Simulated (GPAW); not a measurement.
## A script for MoS2 (GLLB-SC)

These are simulated results from GPAW 26.7.0, not measurements. The cell was built from a prototype and was relaxed with r2SCAN+rVV10 in plane waves (unnamed code). It may be hypothetical. It is a pair of stacked sheets, repeated along a and b, with vacuum along c. All runs are without spin polarisation.

In-plane lattice: a = 3.172 Å, b = 3.172 Å, γ = 120.0°; thickness between the outer nuclei 9.94 Å. Mo is surrounded by 6 S at 2.40 Å; S is surrounded by 3 Mo at 2.40 Å.

GLLB-SC is a model potential. Its fundamental gap is the Kohn-Sham gap plus a derivative discontinuity, which the script evaluates at the band edges among the listed k points. Its total energy isn't variational and serves nothing here.

run.py reads:

```python
import json
from ase import Atoms
from gpaw import GPAW, PW, FermiDirac

atoms = Atoms(['Mo', 'S', 'S', 'Mo', 'S', 'S'],
              cell=[[3.17151692, 0.0, 0.0], [-1.58575846, 2.74661422, 0.0], [0.0, 0.0, 43.38003584]],
              scaled_positions=[[0.333333333, 0.666666667, 0.244029972], [0.666666667, 0.333333333, 0.279900952], [0.666666667, 0.333333333, 0.208163089], [0.333333333, 0.666666667, 0.401428231], [0.666666667, 0.333333333, 0.437295115], [0.666666667, 0.333333333, 0.365557252]],
              pbc=True)
calc = GPAW(mode=PW(400), xc='GLLBSC', kpts={'size': (6, 6, 1), 'gamma': True},
            occupations=FermiDirac(0.02), maxiter=100, legacy_gpaw=True, txt='gpaw.txt')
atoms.calc = calc
res = {'energy': atoms.get_potential_energy(force_consistent=True)}
res['electrons'] = calc.get_number_of_electrons()
res['k'] = calc.get_ibz_k_points().tolist()
res['levels'] = [calc.get_eigenvalues(kpt=i).tolist() for i in range(len(res['k']))]
points = [[0.0, 0.0, 0.0], [0.5, 0.0, 0.0], [0.333333, 0.333333, 0.0]]
bands = calc.fixed_density(kpts=points, symmetry='off', nbands=round(res['electrons']) // 2 + 6, convergence={'bands': -2}, txt='bands.txt')
res['points'] = [bands.get_eigenvalues(kpt=i).tolist() for i in range(len(points))]
homo, lumo = bands.get_homo_lumo()
potential = calc.hamiltonian.xc.response.calculate_discontinuity_potential(homo, lumo)
res['discontinuity'] = bands.hamiltonian.xc.response.calculate_discontinuity(potential)
json.dump(res, open('results.json', 'w'))
print('free energy (eV):', round(res['energy'], 5))
```

Command: `python run.py`. It took 3.3 min on 1 thread of Arm Neoverse N1, on a shared host, peak memory 0.34 GiB.

The log gpaw.txt, trimmed of paths, versions and times, then the last line on the terminal. An iter line gives the energy in eV and the logarithms of the changes of orbitals (plane waves alone) and density (c: converged):

```
___ ___ ___ _ _ _
 |   |   |_  | | | |

 | | | | | . | | | |

 |__ |  _|___|_____|  26.7.0
 |___|_|

Input parameters:
  kpts: {gamma: True,
         size: (6, 6, 1)}
  maxiter: 100
  mode: {ecut: 400.0,
         name: pw}
  occupations: {fixmagmom: False,
                name: fermi-dirac,
                width: 0.02}
  xc: GLLBSC

System changes: positions, numbers, cell, pbc, initial_charges, initial_magmoms

Initialize ...

species:
  Mo:
    name:    Molybdenum
    Z:       42.0
    valence: 14
    core:    28
    charge:  0.0  # [|e|]
    compensation charges:
      type: gauss
      rc: 0.38  # [Å]
      lmax: 2
    cutoffs:
      filter: 2.16  # [Å]
      core: 1.42  # [Å]
    projectors
    | kind |    occ | energy [eV] | rcut [Å] |

    |------|--------|-------------|----------|

    |   4s |  2.000 |     -65.802 |    1.238 |

    |   5s |  1.000 |      -6.523 |    1.238 |

    |   4p |  6.000 |     -40.247 |    1.296 |

    |   5p |  0.000 |      -2.799 |    1.296 |

    |   4d |  5.000 |      -6.061 |    1.296 |

    |    d |        |      21.151 |    1.296 |

    Using partial waves for Mo as LCAO basis

  S:
    name:    Sulfur
    Z:       16.0
    valence: 6
    core:    10
    charge:  0.0  # [|e|]
    compensation charges:
      type: gauss
      rc: 0.24  # [Å]
      lmax: 2
    cutoffs:
      filter: 1.77  # [Å]
      core: 1.66  # [Å]
    projectors
    | kind |    occ | energy [eV] | rcut [Å] |

    |------|--------|-------------|----------|

    |   3s |  2.000 |     -20.260 |    0.974 |

    |   3p |  4.000 |     -10.120 |    0.979 |

    |    s |        |       6.952 |    0.974 |

    |    p |        |      17.091 |    0.979 |

    |    d |        |       0.000 |    0.900 |

    Using partial waves for S as LCAO basis

Reference energy: -263507.141494  # eV

Spin-paired calculation

Convergence criteria:
 Maximum [total energy] change in last 3 cyles: 0.0005 eV / valence electron
 Maximum integral of absolute [dens]ity change: 0.0001 electrons / valence electron
 Maximum integral of absolute [eigenst]ate change: 4e-08 eV^2 / valence electron
 Maximum number of scf [iter]ations: 100
 (Square brackets indicate name in SCF output, whereas a 'c' in
 the SCF output indicates the quantity has converged.)

Symmetries present (total): 6

  ( 1  1  0)  ( 1  0  0)  ( 0  1  0)  ( 0 -1  0)  (-1  0  0)  (-1 -1  0)
  ( 0 -1  0)  ( 0  1  0)  (-1 -1  0)  (-1  0  0)  ( 1  1  0)  ( 1  0  0)
  ( 0  0  1)  ( 0  0  1)  ( 0  0  1)  ( 0  0  1)  ( 0  0  1)  ( 0  0  1)

36 k-points: 6 x 6 x 1 Monkhorst-Pack grid + [1/12,1/12,0.000000]
7 k-points in the irreducible part of the Brillouin zone
       k-points in crystal coordinates                weights
   0:     0.00000000    0.00000000    0.00000000          1/36
   1:     0.16666667    0.00000000    0.00000000          6/36
   2:     0.33333333   -0.16666667    0.00000000          6/36
   3:     0.33333333    0.00000000    0.00000000          6/36
   4:     0.33333333    0.33333333    0.00000000          2/36
   5:     0.50000000    0.33333333    0.00000000         12/36
   6:     0.50000000    0.50000000    0.00000000          3/36

Wave functions: Plane wave expansion
  Cutoff energy: 400.000 eV
  Number of coefficients (min, max): 6799, 6890
  Pulay-stress correction: 0.000000 eV/Ang^3 (de/decut=0.000000)
  Using FFTW library
  ScaLapack parameters: grid=1x1, blocksize=None
  Wavefunction extrapolation:
    Improved wavefunction reuse through dual PAW basis

Occupation numbers: Fermi-Dirac:
  width: 0.0200  # eV

Eigensolver
   Davidson(niter=2)

Densities:
  Coarse grid: 15*15*210 grid
  Fine grid: 30*30*420 grid
  Total Charge: 0.000000

Density mixing:
  Method: separate
  Backend: msr1
  Linear mixing parameter: 0.05
  old densities: 10
  Width of damping distribution: 1.1
  Damping of long wavelength oscillations: 20

Hamiltonian:
  XC and Coulomb potentials evaluated on a 30*30*420 grid
  Using the GLLBSC Exchange-Correlation functional
  External potential:
    NoExternalPotential

XC parameters: GLLBSC functional being used consists of
  -----------------------------------------------------------------------
  | Weight | Module     | Description                                   |

  -----------------------------------------------------------------------
  |  1.000 | SCREENING  | GGA_X_PBE_SOL with 2 nearest neighbor stencil |

  |  1.000 | RESPONSE   | eps=0.0500 eV                                 |

  |  1.000 | XC         | GGA_C_PBE_SOL with 2 nearest neighbor stencil |

  -----------------------------------------------------------------------

Memory estimate:
  Process memory now: 128.80 MiB
  Calculator: 73.26 MiB
    Density: 25.71 MiB
      Arrays: 9.37 MiB
      Localized functions: 9.13 MiB
      Mixer: 7.21 MiB
    Hamiltonian: 6.35 MiB
      Arrays: 6.13 MiB
      XC: 0.00 MiB
      Poisson: 0.00 MiB
      vbar: 0.22 MiB
    Wavefunctions: 41.20 MiB
      Arrays psit_nG: 26.49 MiB
      Eigensolver: 4.51 MiB
      Projections: 0.34 MiB
      Projectors: 7.32 MiB
      PW-descriptor: 2.54 MiB

Total number of cores used: 1

Number of atoms: 6
Number of atomic orbitals: 42
Number of bands in calculation: 36
Number of valence electrons: 52
Bands to converge: occupied

... initialized

Initializing position-dependent things.

Density initialized from atomic densities
Creating initial wave functions:
  36 bands from LCAO basis set
Positions:
   0 Mo    -0.000000    1.831076   10.586029    ( 0.0000,  0.0000,  0.0000)
   1 S      1.585758    0.915538   12.142113    ( 0.0000,  0.0000,  0.0000)
   2 S      1.585758    0.915538    9.030122    ( 0.0000,  0.0000,  0.0000)
   3 Mo    -0.000000    1.831076   17.413971    ( 0.0000,  0.0000,  0.0000)
   4 S      1.585758    0.915538   18.969878    ( 0.0000,  0.0000,  0.0000)
   5 S      1.585758    0.915538   15.857887    ( 0.0000,  0.0000,  0.0000)

Unit cell:
           periodic     x           y           z      points  spacing
  1. axis:    yes    3.171517    0.000000    0.000000    15     0.1831
  2. axis:    yes   -1.585758    2.746614    0.000000    15     0.1831
  3. axis:    yes    0.000000    0.000000   43.380036   210     0.2066

  Lengths:   3.171517   3.171517  43.380036
  Angles:   90.000000  90.000000 120.000000

Effective grid spacing dv^(1/3) = 0.2000

iter:   1   -54.626181
iter:   2   -51.977637   -0.33  -1.11
iter:   3   -49.437096   -0.89  -1.13
iter:   4   -48.902082   -1.50  -1.50
iter:   5   -48.283993   -1.95  -1.59
iter:   6   -48.203525   -1.92  -1.91
iter:   7   -48.103914   -2.21  -2.01
iter:   8   -48.122627   -2.85  -2.41
iter:   9   -48.072794   -3.15  -2.32
iter:  10   -48.071625   -3.99  -3.10
iter:  11   -48.070242c  -4.64  -2.95
iter:  12   -48.070016c  -5.47  -3.21
iter:  13   -48.068988c  -5.57  -3.22
iter:  14   -48.068219c  -5.78  -3.36
iter:  15   -48.067693c  -5.21  -3.58
iter:  16   -48.067928c  -6.23  -3.89
iter:  17   -48.067689c  -6.99  -4.42c
iter:  18   -48.067753c  -6.94  -4.42c
iter:  19   -48.067698c  -7.31  -4.40c
iter:  20   -48.067705c  -7.98c -4.91c

Converged after 20 iterations.

Energy contributions relative to reference atoms: (reference = -263507.141494)

Kinetic:        +66.808767
Potential:      -76.009949
External:        +0.000000
XC:             -38.499318
Entropy (-ST):   -0.000000
Local:           -0.367205
SIC:             +0.000000
--------------------------
Free energy:    -48.067705
Extrapolated:   -48.067705

GLLBSC response reference energy: -2.92001 eV (from HOMO)

Showing only first 2 kpts
 Kpt  Band  Eigenvalues  Occupancy
  0    24     -3.27339    2.00000
  0    25     -2.92038    2.00000
  0    26     -0.23958    0.00000
  0    27     -0.23958    0.00000

  1    24     -3.51601    2.00000
  1    25     -3.31749    2.00000
  1    26     -0.79387    0.00000
  1    27     -0.58856    0.00000

Fermi level: -2.27130

Gap: 1.490 eV
Transition (v -> c):
  (s=0, k=0, n=25, [0.00, 0.00, 0.00]) -> (s=0, k=4, n=26, [0.33, 0.33, 0.00])
Direct/indirect transitions are different
Direct gap: 1.678 eV
Transition at: (s=0, k=4, n=25, [0.33, 0.33, 0.00])

gpaw.KohnShamConvergenceError: Did not converge!  See text output for help.
```

The ground state converged, but the later step at fixed density (its log isn't shown) didn't, so the script gives no gap.

The runs are scalar-relativistic, without spin-orbit coupling.
